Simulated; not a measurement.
# CrSe2 in the CdI2-type structure

The computed numbers are results of PBE, scalar-relativistic (collinear spin) in a plane-wave PAW code at 420 eV, 12×12×6 k-mesh, Gaussian smearing of 0.05 eV; PAW files: the program's generated set soft_2.

```yaml
crystal:
  lattice:
    - [3.50333, 0.00000, 0.00000]
    - [-1.75166, 3.03397, 0.00000]
    - [0.00000, 0.00000, 5.91864]
  atoms:
    - { symbol: Cr, position: [0.00000, 0.00000, 0.00000] }
    - { symbol: Se, position: [0.33333, 0.66667, 0.24564] }
    - { symbol: Se, position: [0.66667, 0.33333, 0.75436] }
```

The structure was built from a prototype; whether the compound forms in it isn't claimed.

The geometry is fixed. Moments are started on Cr in several ways. q is the propagation vector of an order in a doubled cell, in units of this cell's reciprocal vectors; doubled cells take an equivalent mesh or are counted from a ferromagnetic run in the same cell, unless said otherwise. Energies count from the first row, the state in which the cell was relaxed.

The starts:
- ferromagnetic
- no spin polarisation
- antiparallel, q = (0, 0, 1/2)
- antiparallel, q = (0, 1/2, 0)
- small parallel moments

(1) Which start ends lowest, and how far above it lies the solution without spin polarisation?

Answer:

(1) Lowest, alike within 0.5 meV/atom: ferromagnetic; small parallel moments (which grew into the full parallel moments). Without spin polarisation the energy is 214 meV/atom higher.

```tsv
start	largest typed moment (μB)	ΔE (meV/atom)	gap on the mesh (eV)	P (GPa)	final spin moments (μB)
ferromagnetic	2.00	0.0	metal	0.0	Cr 2.41; Se -0.18
no spin polarisation	0.00	213.9	metal	-5.5	none
antiparallel, q = (0, 0, 1/2)	2.00	9.6	metal	0.2	Cr 2.41, -2.41; Se -0.14, 0.14
antiparallel, q = (0, 1/2, 0)	2.00	17.6	metal	-0.4	Cr 2.29, -2.29
small parallel moments	0.50	0.0	metal	0.0	Cr 2.41; Se -0.18
```

The program noted a lower state or an instability beside: antiparallel, q = (0, 0, 1/2); antiparallel, q = (0, 1/2, 0). The lower rows of the table may be what it saw.

The atoms aren't at rest in: antiparallel, q = (0, 1/2, 0) (forces up to 0.16 eV/Å), so relaxing would lower that row.

The cell was relaxed in the state of the first row, and its shape doesn't suit: antiparallel, q = (0, 1/2, 0) (uneven stress of 2.1 GPa).

Without spin polarisation the pressure is 5.5 GPa lower than in the lowest state, so the magnetic solution wants the larger cell.

Without a U such compounds often come out with 3d moments too small and a gap closed that the real crystal has.

Only orders that fit these small cells were tried, so the real crystal's order may be another.

Site moments are of spin, integrated over atomic spheres. The structure is built of weakly bound layers, and this functional has no dispersion term, so their spacing and all that hangs on it (volume, the soft elastic constants, low modes, dielectric constants) are poorly given.

A lower state of the open shells can't be excluded.

Cost: 6 of the runs behind this (inputs of 3 to 6 atoms) took 3.5 to 76 s of wall time each (median 33 s), on 2 threads of Arm Neoverse V2. For example: PBE single point (4 runs, 3 to 6 atoms), 3.5 to 59 s each; PBE cell relaxation (3 atoms), 76 s. Launch command: `dft run input.yaml --threads 2 --pin off --max-ram 2662MiB --backend cpu --events-out ev --progress --plain --runs-dir out`. The times give a sense of scale, and aren't a controlled comparison. The hosts were shared, and the program was a development build.
